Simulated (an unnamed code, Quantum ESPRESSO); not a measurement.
# Band line-up of the BeTe/ZnSe(110) superlattice, 5 + 5 layers, a = 5.586 Å, part 3 of 7

Wanted: the band alignment of the BeTe/ZnSe(110) superlattice, 5 + 5 layers, a = 5.586 Å.

Quantum ESPRESSO 7.5; plane-wave DFT, LDA, GBRV ultrasoft pseudopotentials; cross-check by the unnamed code with PAW datasets.

So far. Step 3 (SCF with pw.x of bulk BeTe): The run needed 7 iterations to bring the estimated error under 1e-07 Ry.

### 7. SCF with pw.x of bulk ZnSe

System of this step: ZnSe, zinc blende at a = 5.586 Å. The structure is cubic, space group F-43m (No. 216). Conventional cell: a = 5.586 Å, b = 5.586 Å, c = 5.586 Å, α = 90.00°, β = 90.00°, γ = 90.00°. Zn has 4 Se at 2.42 Å nearest. Se has 4 Zn at 2.42 Å nearest. Farther neighbours and most contacts between anions are not listed.

b.in reads:

```
&control
  prefix = 'b'
  outdir = './out'
  pseudo_dir = './pseudo'
  calculation = 'scf'
  tprnfor = .true.
/
&system
  ibrav = 0
  nat = 4
  ntyp = 2
  ecutwfc = 40
  ecutrho = 200
  occupations = 'smearing'
  smearing = 'fd'
  degauss = 0.002
/
&electrons
  conv_thr = 1e-07
  mixing_beta = 0.5
  electron_maxstep = 120
/
ATOMIC_SPECIES
  Zn  65.3800  zn_lda_v1.uspp.F.UPF
  Se  78.9710  se_lda_v1.uspp.F.UPF
CELL_PARAMETERS angstrom
  5.58600000000000 0.00000000000000 0.00000000000000
  0.00000000000000 3.94989847970805 0.00000000000000
  0.00000000000000 0.00000000000000 3.94989847970805
ATOMIC_POSITIONS crystal
  Zn  0.000000000000 0.000000000000 0.000000000000
  Se  0.250000000000 0.500000000000 0.000000000000
  Zn  0.500000000000 0.500000000000 0.500000000000
  Se  0.750000000000 0.000000000000 0.500000000000
K_POINTS automatic
  6 8 8 0 0 0
```

On the command line:

```bash
OMP_NUM_THREADS=1 mpirun -n 4 pw.x -nk 4 -in b.in > b.out
```

Log:

```text
[banner, memory and clock lines left out]
Program PWSCF v.7.5 starts

          URL

     Found identity + ( -0.5000 -0.5000 -0.5000) symmetry
     This is a supercell, fractional translations are disabled
     Message from routine setup:
     using ibrav=0 with symmetry is DISCOURAGED, use correct ibrav instead

     G-vector sticks info

     bravais-lattice index     =            0
     lattice parameter (alat)  =      10.5560  a.u.
     unit-cell volume          =     588.1247 (a.u.)^3
     number of atoms/cell      =            4
     number of atomic types    =            2
     number of electrons       =        52.00
     number of Kohn-Sham states=           31
     kinetic-energy cutoff     =      40.0000  Ry
     charge density cutoff     =     200.0000  Ry
     scf convergence threshold =      1.0E-07
     mixing beta               =       0.5000
     number of iterations used =            8  plain     mixing
     Exchange-correlation= SLA  PZ   NOGX NOGC
                           (   1   1   0   0   0   0   0)

     celldm(1)=  10.556010  celldm(2)=   0.000000  celldm(3)=   0.000000
     celldm(4)=   0.000000  celldm(5)=   0.000000  celldm(6)=   0.000000

     crystal axes: (cart. coord. in units of alat)
               a(1) = (   1.000000   0.000000   0.000000 )
               a(2) = (   0.000000   0.707107   0.000000 )
               a(3) = (   0.000000   0.000000   0.707107 )

     reciprocal axes: (cart. coord. in units 2 pi/alat)
               b(1) = (  1.000000  0.000000  0.000000 )
               b(2) = (  0.000000  1.414214  0.000000 )
               b(3) = (  0.000000  0.000000  1.414214 )

     PseudoPot. # 1 for Zn read from file:
     ./pseudo/zn_lda_v1.uspp.F.UPF
     Pseudo is Ultrasoft, Zval = 20.0
     Generated by new atomic code, or converted to UPF format
     Using radial grid of  943 points,  6 beta functions with:
                l(1) =   0
                l(2) =   0
                l(3) =   1
                l(4) =   1
                l(5) =   2
                l(6) =   2
     Q(r) pseudized with  8 coefficients,  rinner =    1.100   1.100   1.100
                                                       1.100   1.100

     PseudoPot. # 2 for Se read from file:
     ./pseudo/se_lda_v1.uspp.F.UPF
     Pseudo is Ultrasoft + core correction, Zval =  6.0
     Generated by new atomic code, or converted to UPF format
     Using radial grid of  877 points,  6 beta functions with:
                l(1) =   0
                l(2) =   0
                l(3) =   1
                l(4) =   1
                l(5) =   2
                l(6) =   2
     Q(r) pseudized with  8 coefficients,  rinner =    1.300   1.300   1.300
                                                       1.300   1.300

     atomic species   valence    mass     pseudopotential
     Zn               20.00    65.38000     Zn( 1.00)
     Se                6.00    78.97100     Se( 1.00)

      8 Sym. Ops. (no inversion) found

   Cartesian axes

     site n.     atom                  positions (alat units)
         1        Zn     tau(   1) = (   0.0000000   0.0000000   0.0000000  )
         2        Se     tau(   2) = (   0.2500000   0.3535534   0.0000000  )
         3        Zn     tau(   3) = (   0.5000000   0.3535534   0.3535534  )
         4        Se     tau(   4) = (   0.7500000   0.0000000   0.3535534  )

     number of k points=    60  Fermi-Dirac smearing, width (Ry)=  0.0020
                       cart. coord. in units 2pi/alat
        k(    1) = (   0.0000000   0.0000000   0.0000000), wk =   0.0052083
        k(    2) = (   0.0000000   0.0000000   0.1767767), wk =   0.0208333
        k(    3) = (   0.0000000   0.0000000   0.3535534), wk =   0.0208333
        k(    4) = (   0.0000000   0.0000000   0.5303301), wk =   0.0208333
        k(    5) = (   0.0000000   0.0000000  -0.7071068), wk =   0.0104167
        k(    6) = (   0.0000000   0.1767767   0.1767767), wk =   0.0208333
        k(    7) = (   0.0000000   0.1767767   0.3535534), wk =   0.0416667
        k(    8) = (   0.0000000   0.1767767   0.5303301), wk =   0.0416667
        k(    9) = (   0.0000000   0.1767767  -0.7071068), wk =   0.0208333
        k(   10) = (   0.0000000   0.3535534   0.3535534), wk =   0.0208333
        k(   11) = (   0.0000000   0.3535534   0.5303301), wk =   0.0416667
        k(   12) = (   0.0000000   0.3535534  -0.7071068), wk =   0.0208333
        k(   13) = (   0.0000000   0.5303301   0.5303301), wk =   0.0208333
        k(   14) = (   0.0000000   0.5303301  -0.7071068), wk =   0.0208333
        k(   15) = (   0.0000000  -0.7071068  -0.7071068), wk =   0.0052083
        k(   16) = (   0.1666667   0.0000000   0.0000000), wk =   0.0104167
        k(   17) = (   0.1666667   0.0000000   0.1767767), wk =   0.0416667
        k(   18) = (   0.1666667   0.0000000   0.3535534), wk =   0.0416667
        k(   19) = (   0.1666667   0.0000000   0.5303301), wk =   0.0416667
        k(   20) = (   0.1666667   0.0000000  -0.7071068), wk =   0.0208333
        k(   21) = (   0.1666667   0.1767767   0.1767767), wk =   0.0416667
        k(   22) = (   0.1666667   0.1767767   0.3535534), wk =   0.0833333
        k(   23) = (   0.1666667   0.1767767   0.5303301), wk =   0.0833333
        k(   24) = (   0.1666667   0.1767767  -0.7071068), wk =   0.0416667
        k(   25) = (   0.1666667   0.3535534   0.3535534), wk =   0.0416667
        k(   26) = (   0.1666667   0.3535534   0.5303301), wk =   0.0833333
        k(   27) = (   0.1666667   0.3535534  -0.7071068), wk =   0.0416667
        k(   28) = (   0.1666667   0.5303301   0.5303301), wk =   0.0416667
        k(   29) = (   0.1666667   0.5303301  -0.7071068), wk =   0.0416667
        k(   30) = (   0.1666667  -0.7071068  -0.7071068), wk =   0.0104167
        k(   31) = (   0.3333333   0.0000000   0.0000000), wk =   0.0104167
        k(   32) = (   0.3333333   0.0000000   0.1767767), wk =   0.0416667
        k(   33) = (   0.3333333   0.0000000   0.3535534), wk =   0.0416667
        k(   34) = (   0.3333333   0.0000000   0.5303301), wk =   0.0416667
        k(   35) = (   0.3333333   0.0000000  -0.7071068), wk =   0.0208333
        k(   36) = (   0.3333333   0.1767767   0.1767767), wk =   0.0416667
        k(   37) = (   0.3333333   0.1767767   0.3535534), wk =   0.0833333
        k(   38) = (   0.3333333   0.1767767   0.5303301), wk =   0.0833333
        k(   39) = (   0.3333333   0.1767767  -0.7071068), wk =   0.0416667
        k(   40) = (   0.3333333   0.3535534   0.3535534), wk =   0.0416667
        k(   41) = (   0.3333333   0.3535534   0.5303301), wk =   0.0833333
[...]
5.0766   5.1764  10.4171  10.7662  11.9667  12.7668  13.1774

          k = 0.3333 0.3536-0.7071 (  2500 PWs)   bands (ev):

  -117.9476-117.9476 -72.5793 -72.5793 -72.5792 -72.5792 -72.5792 -72.5792
    -5.9802  -5.9802  -0.1048  -0.1048  -0.0266  -0.0266   0.1186   0.1186
     0.2292   0.2292   0.3901   0.3901   1.5805   1.5805   3.9859   3.9859
     4.9813   4.9813  10.3847  10.3847  12.3625  12.3625  14.0242

          k = 0.3333 0.5303 0.5303 (  2503 PWs)   bands (ev):

  -117.9476-117.9476 -72.5793 -72.5793 -72.5792 -72.5792 -72.5792 -72.5792
    -5.9685  -5.8663  -0.1040  -0.1029  -0.0222   0.0148   0.0850   0.1411
     0.2184   0.2278   0.3358   0.4925   1.6307   1.9739   3.2138   3.8062
     4.5810   4.7622  10.2536  11.2106  11.4529  12.6752  13.2746

          k = 0.3333 0.5303-0.7071 (  2504 PWs)   bands (ev):

  -117.9476-117.9476 -72.5793 -72.5793 -72.5792 -72.5792 -72.5792 -72.5792
    -5.8689  -5.8689  -0.1045  -0.1045   0.0158   0.0158   0.1144   0.1144
     0.2239   0.2239   0.4601   0.4601   1.6806   1.6806   3.5393   3.5393
     4.4076   4.4076  10.5784  10.5784  11.9781  11.9781  14.1535

          k = 0.3333-0.7071-0.7071 (  2492 PWs)   bands (ev):

  -117.9476-117.9476 -72.5793 -72.5793 -72.5792 -72.5792 -72.5792 -72.5792
    -5.8208  -5.8208  -0.1053  -0.1053   0.0376   0.0376   0.1145   0.1145
     0.2204   0.2204   0.5062   0.5062   1.6342   1.6342   3.7824   3.7824
     3.8336   3.8336  10.9083  10.9083  11.4016  11.4016  14.8806

          k =-0.5000 0.0000 0.0000 (  2566 PWs)   bands (ev):

  -117.9476-117.9476 -72.5792 -72.5792 -72.5791 -72.5791 -72.5791 -72.5791
    -6.4621  -6.4621  -0.2241  -0.2241  -0.0773  -0.0773  -0.0772  -0.0772
     0.1751   0.1751   0.2327   0.2327   3.5953   3.5953   5.2606   5.2606
     5.2606   5.2606  10.3676  10.3676  10.5912  10.5912  14.6608

          k =-0.5000 0.0000 0.1768 (  2530 PWs)   bands (ev):

  -117.9476-117.9476 -72.5792 -72.5792 -72.5791 -72.5791 -72.5791 -72.5791
    -6.4159  -6.4159  -0.1942  -0.1942  -0.0808  -0.0808  -0.0726  -0.0726
     0.1845   0.1845   0.2313   0.2313   3.2274   3.2274   5.2184   5.2184
     5.3172   5.3172  10.4153  10.4153  11.1375  11.1375  13.6676

          k =-0.5000 0.0000 0.3536 (  2514 PWs)   bands (ev):

  -117.9476-117.9476 -72.5793 -72.5793 -72.5791 -72.5791 -72.5791 -72.5791
    -6.2996  -6.2996  -0.1318  -0.1318  -0.0896  -0.0896  -0.0221  -0.0221
     0.2071   0.2071   0.2285   0.2285   2.3615   2.3615   5.3182   5.3182
     5.4603   5.4603   9.9894   9.9894  12.2636  12.2636  13.7147

          k =-0.5000 0.0000 0.5303 (  2500 PWs)   bands (ev):

  -117.9476-117.9476 -72.5793 -72.5793 -72.5792 -72.5791 -72.5791 -72.5791
    -6.1755  -6.1755  -0.1079  -0.1079  -0.0988  -0.0988   0.1572   0.1572
     0.2265   0.2265   0.2384   0.2384   1.4926   1.4926   5.5498   5.5498
     5.6139   5.6139   9.3512   9.3512  12.7009  12.7009  13.1410

          k =-0.5000 0.0000-0.7071 (  2520 PWs)   bands (ev):

  -117.9476-117.9476 -72.5793 -72.5793 -72.5792 -72.5792 -72.5791 -72.5791
    -6.1216  -6.1216  -0.1028  -0.1028  -0.1028  -0.1028   0.2258   0.2258
     0.2258   0.2258   0.3778   0.3778   1.0386   1.0386   5.6811   5.6811
     5.6812   5.6812   9.0443   9.0443  12.9086  12.9086  12.9086

          k =-0.5000 0.1768 0.1768 (  2540 PWs)   bands (ev):

  -117.9476-117.9476 -72.5792 -72.5792 -72.5791 -72.5791 -72.5791 -72.5791
    -6.3703  -6.3703  -0.1641  -0.1641  -0.0879  -0.0879  -0.0619  -0.0619
     0.1881   0.1881   0.2330   0.2330   3.0439   3.0439   4.7286   4.7286
     5.6139   5.6139  10.7872  10.7872  11.3430  11.3430  13.2097

          k =-0.5000 0.1768 0.3536 (  2510 PWs)   bands (ev):

  -117.9476-117.9476 -72.5793 -72.5793 -72.5791 -72.5791 -72.5791 -72.5791
    -6.2555  -6.2555  -0.1093  -0.1093  -0.0911  -0.0911  -0.0064  -0.0064
     0.1968   0.1968   0.2400   0.2400   2.3760   2.3760   4.5706   4.5706
     5.7264   5.7264  10.4359  10.4359  12.3800  12.3800  13.3058

          k =-0.5000 0.1768 0.5303 (  2500 PWs)   bands (ev):

  -117.9476-117.9476 -72.5793 -72.5793 -72.5792 -72.5792 -72.5791 -72.5791
    -6.1333  -6.1333  -0.0998  -0.0998  -0.0872  -0.0872   0.1511   0.1511
     0.2096   0.2096   0.2717   0.2717   1.5684   1.5684   4.8085   4.8085
     5.6572   5.6572   9.9292   9.9292  12.5357  12.5357  13.3060

          k =-0.5000 0.1768-0.7071 (  2488 PWs)   bands (ev):

  -117.9476-117.9476 -72.5793 -72.5793 -72.5792 -72.5792 -72.5791 -72.5791
    -6.0802  -6.0802  -0.1000  -0.1000  -0.0849  -0.0849   0.1975   0.1975
     0.2234   0.2234   0.3972   0.3972   1.1454   1.1454   5.0373   5.0373
     5.5140   5.5140   9.7322   9.7322  12.4427  12.4427  13.2999

          k =-0.5000 0.3536 0.3536 (  2528 PWs)   bands (ev):

  -117.9476-117.9476 -72.5793 -72.5793 -72.5792 -72.5792 -72.5791 -72.5791
    -6.1449  -6.1449  -0.0935  -0.0935  -0.0696  -0.0696   0.0602   0.0602
     0.1914   0.1914   0.2576   0.2576   2.2429   2.2429   3.8619   3.8619
     5.6337   5.6337  10.7194  10.7194  12.9105  12.9105  13.3755

          k =-0.5000 0.3536 0.5303 (  2510 PWs)   bands (ev):

  -117.9476-117.9476 -72.5793 -72.5793 -72.5792 -72.5792 -72.5792 -72.5792
    -6.0273  -6.0273  -0.0900  -0.0900  -0.0522  -0.0522   0.1459   0.1459
     0.2075   0.2075   0.3253   0.3253   1.7357   1.7357   3.8382   3.8382
     5.2883   5.2883  10.7308  10.7308  12.3946  12.3946  13.8100

          k =-0.5000 0.3536-0.7071 (  2528 PWs)   bands (ev):

  -117.9476-117.9476 -72.5793 -72.5793 -72.5792 -72.5792 -72.5792 -72.5792
    -5.9764  -5.9764  -0.0892  -0.0891  -0.0456  -0.0456   0.1653   0.1653
     0.2125   0.2125   0.4354   0.4354   1.4089   1.4089   4.0153   4.0153
     5.0277   5.0277  10.8284  10.8284  11.9941  11.9941  14.0317

          k =-0.5000 0.5303 0.5303 (  2508 PWs)   bands (ev):

  -117.9476-117.9476 -72.5793 -72.5793 -72.5792 -72.5792 -72.5792 -72.5792
    -5.9152  -5.9152  -0.0807  -0.0807  -0.0200  -0.0200   0.1558   0.1558
     0.1993   0.1993   0.4222   0.4222   1.7511   1.7511   3.3782   3.3782
     4.7100   4.7100  11.2091  11.2091  12.5816  12.5816  13.2872

          k =-0.5000 0.5303-0.7071 (  2488 PWs)   bands (ev):

  -117.9476-117.9476 -72.5793 -72.5793 -72.5792 -72.5792 -72.5792 -72.5792
    -5.8667  -5.8667  -0.0794  -0.0794  -0.0021  -0.0021   0.1653   0.1653
     0.1867   0.1867   0.4965   0.4965   1.6308   1.6308   3.4473   3.4473
     4.3338   4.3338  11.5961  11.5961  12.1552  12.1552  13.5437

          k =-0.5000-0.7071-0.7071 (  2464 PWs)   bands (ev):

  -117.9476-117.9476 -72.5793 -72.5793 -72.5792 -72.5792 -72.5792 -72.5792
    -5.8193  -5.8193  -0.0785  -0.0785   0.0270   0.0270   0.1651   0.1651
     0.1715   0.1715   0.5410   0.5410   1.6496   1.6496   3.6364   3.6364
     3.7088   3.7088  11.9710  11.9710  12.2646  12.2646  13.5237

     the Fermi energy is     7.2284 ev

!    total energy              =   -1009.05154560 Ry
     estimated scf accuracy    <          1.5E-09 Ry
     smearing contrib. (-TS)   =      -0.00000000 Ry
     internal energy E=F+TS    =   -1009.05154560 Ry

     The total energy is F=E-TS. E is the sum of the following terms:
     one-electron contribution =    -929.65791452 Ry
     hartree contribution      =     477.59397346 Ry
     xc contribution           =    -141.78063338 Ry
     ewald contribution        =    -415.20697115 Ry

     convergence has been achieved in   9 iterations

     Forces acting on atoms (cartesian axes, Ry/au):

     atom    1 type  1   force =     0.00000000    0.00000000    0.00000000
     atom    2 type  2   force =    -0.00000019    0.00000000    0.00000000
     atom    3 type  1   force =     0.00000000    0.00000000    0.00000000
     atom    4 type  2   force =     0.00000019    0.00000000    0.00000000

     Total force =     0.000000     Total SCF correction =     0.000004
     SCF correction compared to forces is large: reduce conv_thr to get better values

     XML data file, charge density, pseudopotentials, collected wavefunctions

```

Numbers from this step:

```
free energy  : -13728.8457 eV
Fermi energy : 7.228 eV
```

(Part 3 of 7 ends here.)

[Logs are printed without paths, hosts, clocks, repeated set-up lines and the standing remarks that a program may print on its own settings, such as how far it seeks lower states.]

[Hosts, paths, dates, database ids (printed as entryN), source tags and the programs' standing remarks are cut or masked in the printed files.]

[Maps of the electrostatic potential energy from the unnamed code leave out the sawtooth potential of an applied field or a dipole correction, so their vacuum need not be flat; planar profiles and work functions include it.]
